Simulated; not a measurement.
All numbers below come from an electronic-structure code, DFT PBE, scalar-relativistic, plane waves, PAW. Settings: cutoff 420 eV, Γ-centred meshes spaced at most about 0.3 Å⁻¹, and about 0.25 Å⁻¹ or finer for metals (2π included), Gaussian smearing. No spin polarisation in the final relaxations.

Temperature and zero-point effects are left out.

Two relaxed structures of Mg3Te:

A.

Space group Pm-3m (No. 221). a = 4.618 Å, b = 4.618 Å, c = 4.618 Å, α = 90.00°, β = 90.00°, γ = 90.00°
```
atom  site  symmetry       x       y       z
  Mg    3c    4/mm.m  0.0000  0.5000  0.5000
  Te    1a      m-3m  0.0000  0.0000  0.0000
```

B.

Space group P-6m2 (No. 187). a = 4.018 Å, b = 4.018 Å, c = 8.090 Å, α = 90.00°, β = 90.00°, γ = 120.00°
```json
{"atom": "Mg", "site": "2i", "symmetry": "3m.", "x": "0.6667", "y": "0.3333", "z": "0.7205"}
{"atom": "Mg", "site": "1a", "symmetry": "-6m2", "x": "0.0000", "y": "0.0000", "z": "0.0000"}
{"atom": "Te", "site": "1b", "symmetry": "-6m2", "x": "0.0000", "y": "0.0000", "z": "0.5000"}
```

**Question.** Which form is favoured at zero pressure, and by what margin per atom?

**Answer.** A is lower, by 13 meV/atom. A has the Cu3Au (L1_2) type, space group Pm-3m (No. 221), 24.6 Å³/atom and no gap on its mesh; B has space group P-6m2 (No. 187), 28.3 Å³/atom and no gap. Counting Mg atoms around Te (those within 1.25 times the shortest such distance or 1.15 times the sum of covalent radii, 1.27 where that leaves under three), A has Te 12 and B has Te 6. The denser one is the lower, and pressure would at first widen the difference. Both come from invented guesses.

For metals, differences of a few meV/atom aren't resolved. Spin–orbit coupling, which can matter for Te, is left out. Cells relaxed within their symmetry can be saddle points.

The small margin of 13 meV/atom separates two quite different ways of accommodating Te in a magnesium-rich metal. In A, Te occupies a site of a close-packed lattice, with 12 equally distant Mg neighbours. In B, it sits in a trigonal prism of 6 Mg at clearly shorter distances, closer to the local bonding of an ionic telluride.

The absence of a gap in both fits simple electron counting: Te needs two electrons to fill its 5p shell, while three Mg atoms can supply six, so four per formula unit remain for Mg-derived, largely delocalised states. The preference for A therefore probably reflects better metallic cohesion and more numerous Mg–Te contacts, which slightly outweigh the stronger individual contacts in B. The energies alone don't separate these contributions.

The ordering doesn't show that Mg3Te can form: the established compound of this system is the salt-like MgTe, and separation into MgTe and elemental Mg is the obvious competing outcome, against which neither structure has been tested here.

Of two of the runs behind this (PBE cell relaxation; inputs of 4 atoms), the shorter took 29 s of wall time and the longer 84 s, on one thread of AMD EPYC (Zen 3). Launch command: `dft run input.yaml --threads 1 --pin off --max-ram 2560MiB --backend cpu --events-out ev --progress --plain --runs-dir out`. The hosts were shared, so the times are rough. The program was a development build.
